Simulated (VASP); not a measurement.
# Settings for MoTe₂: band structure

MoTe₂, P6_3/mmc (no. 194), 6 atoms in the cell. R2SCAN, spin-orbit coupling; PAW potentials Te, Mo_sv (PBE set). VASP 6.6.1.

Wanted: band energies at the path's corners within 0.02 eV; smallest gap over path and mesh within 0.01 eV.

What the run is for: bands; Route: KPOINTS_OPT.

Band energies at the path's corners: the four highest filled and four next bands alone, counted from the valence top.

POSCAR:
```
Te2Mo
1.0
    3.5182000000      0.0000000000      0.0000000000
   -1.7591000000      3.0468505756      0.0000000000
    0.0000000000      0.0000000000     13.9736000000
Te Mo
4 2
Direct
    0.6666666667      0.3333333333      0.3790000000
    0.3333333333      0.6666666667      0.8790000000
    0.6666666667      0.3333333333      0.1210000000
    0.3333333333      0.6666666667      0.6210000000
    0.6666666667      0.3333333333      0.7500000000
    0.3333333333      0.6666666667      0.2500000000
```

The series start from Plane-wave cutoff (eV): 280; k-point mesh: 6 × 6 × 2; Electronic threshold (eV): 1e-6; Precision mode (PREC): Accurate; Bands in all (NBANDS): 84; Aspherical gradient terms in the spheres (LASPH): yes; Highest l that the mixer handles (LMAXMIX): 4. Each series keeps the choices made before it, and each single choice may use up half of a tolerance.

## Plane-wave cutoff (eV)

| Plane-wave cutoff (eV) | Band energies at the path's corners, largest deviation (eV) | Smallest gap over path and mesh (eV) |
|---|---|---|
| 200 | 0.046 | 0.809 |
| 240 | 0.004 | 0.827 |
| 280 | 0.001 | 0.827 |
| 320 | 0.001 | 0.827 |
| 390 | 0.001 | 0.827 |
| 490 (reference) | 0.000 | 0.827 |

Chosen: 240, the loosest value from which every tighter one stays within half of the tolerance.

## k-point mesh

| k-point mesh | Band energies at the path's corners, largest deviation (eV) | Smallest gap over path and mesh (eV) |
|---|---|---|
| 3 × 3 × 1 | 0.094 | 0.825 |
| 4 × 4 × 1 | 0.008 | 0.823 |
| 5 × 5 × 1 | 0.003 | 0.799 |
| 6 × 6 × 2 | 0.002 | 0.827 |
| 7 × 7 × 2 | 0.001 | 0.826 |
| 9 × 9 × 2 (reference) | 0.000 | 0.826 |

Chosen: 6 × 6 × 2.

A joint check of all choices isn't shown.

## The input

INCAR:
```
SYSTEM = Te2Mo
METAGGA = R2SCAN ; LSORBIT = .True.
MAGMOM = 0 0 0 0 0 0 0 0 0 0 0 0 0 0 0 0 0 0 ; LORBIT = 11
ISMEAR = 0 ; SIGMA = 0.03
LWAVE = .False. ; LCHARG = .False.
NBANDS = 84 ; PREC = Accurate
LASPH = .True. ; LREAL = .False.
ALGO = Normal ; EDIFF = 1E-6
NELM = 200 ; GGA_COMPAT = .False.
ENCUT = 240 ; EFERMI = MIDGAP
LMAXMIX = 4 ; LMIXTAU = .True.
KPAR = 8
```

KPOINTS:
```
Automatic mesh
0
Gamma
  6 6 2
  0 0 0
```

KPOINTS_OPT:
```
path GMKGALHA,LM,KH
20
line-mode
reciprocal
 0.0000000000  0.0000000000  0.0000000000  G
 0.5000000000  0.0000000000  0.0000000000  M

 0.5000000000  0.0000000000  0.0000000000  M
 0.3333333333  0.3333333333  0.0000000000  K

 0.3333333333  0.3333333333  0.0000000000  K
 0.0000000000  0.0000000000  0.0000000000  G

 0.0000000000  0.0000000000  0.0000000000  G
 0.0000000000  0.0000000000  0.5000000000  A

 0.0000000000  0.0000000000  0.5000000000  A
 0.5000000000  0.0000000000  0.5000000000  L

 0.5000000000  0.0000000000  0.5000000000  L
 0.3333333333  0.3333333333  0.5000000000  H

 0.3333333333  0.3333333333  0.5000000000  H
 0.0000000000  0.0000000000  0.5000000000  A

 0.5000000000  0.0000000000  0.5000000000  L
 0.5000000000  0.0000000000  0.0000000000  M

 0.3333333333  0.3333333333  0.0000000000  K
 0.3333333333  0.3333333333  0.5000000000  H
```

Commands:
```
cat potpaw_PBE.64/Te/POTCAR potpaw_PBE.64/Mo_sv/POTCAR > POTCAR
mpirun -np 8 vasp_ncl > vasp.out
```

Limits: r2SCAN gaps are mostly well below measured ones.

The chosen input took VASP 6.6.1 768 s on 8 cores (AMD EPYC 7R43 (Zen 3)), a shared host.

## An input that fails: tetrahedra on too few k points

VASP's message: IBZKPT: tetrahedron method fails for NKPT<4. NKPT = 1.

k mesh: 6 × 6 × 2 becomes 1 × 1 × 1.

Changes against the starting input:
```
- ISMEAR = 0
- NELM = 200
- KPAR = 8
+ ISMEAR = -5
+ NELM = 63
```
